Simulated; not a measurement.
Be₃CdTe₄: from a guess to a relaxed structure

All numbers below come from DFT PBE, scalar-relativistic, plane waves, PAW. Cutoff 420 eV, Gaussian smearing, Γ-centred meshes. Cell and atoms relax first on a coarse mesh, the cell is then made exact in the group found at 0.06 to 0.08 Å, and last on a converged mesh; the steps can't lower the symmetry of their start. No spin polarisation.

The guess for Be₃CdTe₄ was proposed by analogy with related compounds (R3m, No. 160). Its size is a guess.

```cif
data_structure
_symmetry_space_group_name_H-M 'R3m:H'
_symmetry_Int_Tables_number 160
_cell_length_a 4.0300
_cell_length_b 4.0300
_cell_length_c 39.5000
_cell_angle_alpha 90.000
_cell_angle_beta 90.000
_cell_angle_gamma 120.000
_cell_volume 555.57
loop_
_atom_site_label
_atom_site_type_symbol
_atom_site_symmetry_multiplicity
_atom_site_Wyckoff_symbol
_atom_site_fract_x
_atom_site_fract_y
_atom_site_fract_z
_atom_site_occupancy
Be1 Be 3 a 0.00000 0.00000 0.25000 1
Be2 Be 3 a 0.33333 0.66667 0.16667 1
Be3 Be 3 a 0.66667 0.33333 0.08333 1
Cd1 Cd 3 a 0.00000 0.00000 0.00000 1
Te1 Te 3 a 0.66667 0.33333 0.26633 1
Te2 Te 3 a 0.00000 0.00000 0.18750 1
Te3 Te 3 a 0.66667 0.33333 0.02083 1
Te4 Te 3 a 0.33333 0.66667 0.10417 1
```

The zero of energy is the elements' standard structures at the same level; no fitted shifts are applied.

Problem. Which structure results?

Solution. The symmetry stays R3m (No. 160). The volume per atom grows by 11.2 %, from 23.1 to 25.7 Å³. The shortest distance goes from 2.41 Å (Be–Te) to 2.43 Å (Be–Te). Conventional cell: a = 4.145 Å, c = 41.525 Å. Around Be on its first site lie 4 Te at 2.45–2.51 Å; Be on its second site has 4 Te at 2.45–2.52 Å; Be on its third site is surrounded by 4 Te at 2.43–2.51 Å; around Cd lie 4 Te at 2.76–2.81 Å; Te on its first site has 3 Be at 2.51 Å and 1 Cd at 2.81 Å; 3 more sites not described.

```
Be Cd Te
1.0
     2.07242    1.19651   13.84151
    -2.07242    1.19651   13.84151
     0.00000   -2.39302   13.84151
Be Cd Te
3 1 4
Cartesian
  0.0000 0.0000 10.1224
  0.0000 0.0000 20.7327
  0.0000 0.0000 31.3552
  0.0000 0.0000 41.3880
  0.0000 0.0000 38.5748
  0.0000 0.0000 7.6729
  0.0000 0.0000 28.9235
  0.0000 0.0000 18.2851
```

Problem. Give its energy and gap.

Solution. The energy over the elements is −0.314 eV/atom and the gap on the 12×12×12 mesh of the 8-atom cell is 1.31 eV.

The last run used Gaussian smearing of 0.02 eV. These runs have no spin–orbit coupling, which can matter for Te. Kohn–Sham gaps at this level usually fall short of measured ones. The missing spin–orbit coupling can work the other way here. The reference form of Te is held partly by dispersion forces, which this level lacks. Symmetry constrained the relaxation, so the result can be a saddle point. Another cell of the same search, in Pmn2_1, lies 38 meV/atom lower, so this cell isn't the stable form at this level.

Run times: 3 of the runs behind this (PBE cell relaxation; inputs of 8 to 16 atoms) needed 92 s to 14 min of wall time each, on one thread of Intel Xeon at 2.7 GHz. Launch command: `dft run input.yaml --threads 1 --pin off --max-ram 2560MiB --backend cpu --events-out ev --progress --plain --runs-dir out`. The hosts were shared, so the times are rough. The program was a development build.
